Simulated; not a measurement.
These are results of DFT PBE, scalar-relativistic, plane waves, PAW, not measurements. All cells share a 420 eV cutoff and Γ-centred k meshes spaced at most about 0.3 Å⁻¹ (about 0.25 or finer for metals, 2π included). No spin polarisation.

These are static total energies at zero pressure.

Two relaxed structures of Si2B3:

1. Space group R-3m (No. 166), trigonal, a = 2.982 Å, c = 17.813 Å. Si has 3 B at 2.10 Å, 3 B at 2.36 Å and 3 B at 2.57 Å; B on a site of symmetry -3m has 6 Si at 2.10 Å; B on a site of symmetry 3m has 3 B at 1.75 Å, 3 Si at 2.36 Å and 3 Si at 2.57 Å.

2. Space group Cm (No. 8), monoclinic, a = 6.081 Å, b = 3.137 Å, c = 5.605 Å, β = 98.7°. Around Si on its first site lie 4 B at 1.95–2.14 Å and 3 B at 2.38–2.43 Å; Si on its second site has 5 B at 2.01–2.17 Å; B on its first site is surrounded by 2 B at 1.83 Å, 1 Si at 2.05 Å, 2 Si at 2.17 Å and 1 Si at 2.43 Å; B on its second site has 3 B at 1.81–1.83 Å, 2 Si at 2.07–2.11 Å and 2 Si at 2.38 Å; around B on its third site lie 1 B at 1.81 Å, 3 Si at 1.95–2.01 Å and 1 Si at 2.14 Å.

Question: Which form is favoured at zero pressure, and by what margin per atom?

Answer: Cell 2 is lower, by 89 meV/atom. Cell 1 has space group R-3m (No. 166), 9.1 Å³/atom and no gap on its mesh; cell 2 has space group Cm (No. 8), 10.6 Å³/atom and no gap. Counting B atoms around Si (those within 1.25 times the shortest such distance or 1.15 times the sum of covalent radii; a plus sign parts nearer from farther groups; a slash parts the counts of unlike sites), cell 1 has Si 3+6 and cell 2 has Si 5/4+3. Cell 1 holds B–B nets (shortest 1.75 Å); cell 2 holds B–B chains (shortest 1.81 Å). The lower one is the more open, so pressure narrows the difference. Even the lower one lies +0.37 eV/atom against the reference forms of the elements (uncorrected), so neither is stable at this level. Both come from invented guesses. The lowest form computed isn't among them: it has space group P-3m1 (No. 164), 9.5 Å³/atom and lies 70 meV/atom below the best shown.

Cells relaxed within their symmetry can be saddle points. Some structure types and database cells were kept out of the candidates from the start, so a known form may be missing.
